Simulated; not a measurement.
**Structures of LiTi₃: which is lowest?**

Plane-wave DFT with scalar-relativistic PAW potentials, cutoff 420 eV, Γ-centred meshes chosen by cell and gap, Gaussian smearing with energies taken to zero width. Every cell was relaxed (cell and atoms) in a run of its own, within the symmetry of its start. Functional: PBE.

Relaxed structures (starts from databases or built by putting these elements on another compound's sites):
A. I4/mmm, 4 atoms in the computed cell, a = 4.015 Å, c = 8.234 Å; sites (symmetry × multiplicity) Li 4/mmm × 2, Ti -4m2 × 4 + 4/mmm × 2; start: built
B. Pm-3n, 8 atoms in the computed cell, a = 5.109 Å; sites (symmetry × multiplicity) Li m-3. × 2, Ti -4m.2 × 6; start: built

Question: Rank them by energy. Could pressure change the order?

Answer:
```csv
structure,group,E − E(lowest) (meV/atom),V (Å³/atom),gap on mesh (eV)
A,I4/mmm,0.0,16.59,0.00
B,Pm-3n,52,16.67,0.00
```

A is lowest, 52 meV/atom under B. The lowest is also the densest of these, so pressure wouldn't bring one of the others in at first order. Other structures may lie lower than all of these, and vibrations aren't counted.

Timing: of two timed runs behind this (PBE cell relaxation; inputs of 4 to 8 atoms), the shorter took 59 s of wall time and the longer 2.6 min, on one thread of Arm Neoverse V2. The hosts were shared with other jobs. The program was a development build.
